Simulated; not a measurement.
**Si: vibrational free energy, entropy and heat capacity**

Method: DFT PBE, scalar-relativistic, plane waves, PAW. Settings: 420 eV plane-wave cutoff, Γ-centred 6×6×6 mesh, fixed occupations. No spin polarisation. Phonons by linear response, acoustic sum rule imposed.

Relaxed structure:
```
CELL_PARAMETERS angstrom
5.47736 0.00000 0.00000
-2.73868 4.74353 0.00000
0.00000 0.00000 5.12492
ATOMIC_POSITIONS crystal
Si 0.23256 0.46511 0.25000
Si 0.53489 0.76744 0.58333
Si 0.23256 0.76744 0.91667
Si 0.76744 0.53489 0.75000
Si 0.46511 0.23256 0.08333
Si 0.76744 0.23256 0.41667
```

It was reached by relaxing an invented guess, and it needn't be the stable form of this composition. The q mesh is coarse, so values between its points are rough. The run warned that its linear response isn't converged on this k mesh, so dielectric tensors, Born charges and infrared intensities are rough, and the frequencies may be too. This form isn't the element's ground state: it lies 52 meV/atom above the standard structure at this level.

Force constants from linear response on a 2×2×1 q mesh, interpolated to a fine mesh.

(1) Give the zero-point energy per atom.

(2) How large are the vibrational entropy and heat capacity at 300 K?

(3) Tabulate them against temperature.

Results:

(1) 58.8 meV.

(2) S = 2.43 k_B and C_V = 2.43 k_B per atom, 81 % of the Dulong–Petit value.

(3)
| T (K) | F_vib (meV/atom) | S (k_B/atom) | C_V (k_B/atom) |
| --- | --- | --- | --- |
| 100 | 57.4 | 0.53 | 0.96 |
| 200 | 48.5 | 1.53 | 1.96 |
| 300 | 31.3 | 2.43 | 2.43 |
| 400 | 7.1 | 3.16 | 2.66 |
| 500 | -22.8 | 3.77 | 2.77 |
| 600 | -57.6 | 4.28 | 2.84 |
| 700 | -96.4 | 4.72 | 2.88 |
| 800 | -138.8 | 5.11 | 2.91 |
| 900 | -184.3 | 5.45 | 2.93 |
| 1000 | -232.6 | 5.76 | 2.94 |

Cost: the PBE phonon run behind this took 4.6 min on one thread of Arm Neoverse V2, with a peak memory of 1.4 GiB. The command was `dft run input.yaml --threads 1 --pin off --max-ram 2560MiB --backend cpu --events-out ev --progress --plain --runs-dir out`. The host was shared with other jobs. The program was a development build.
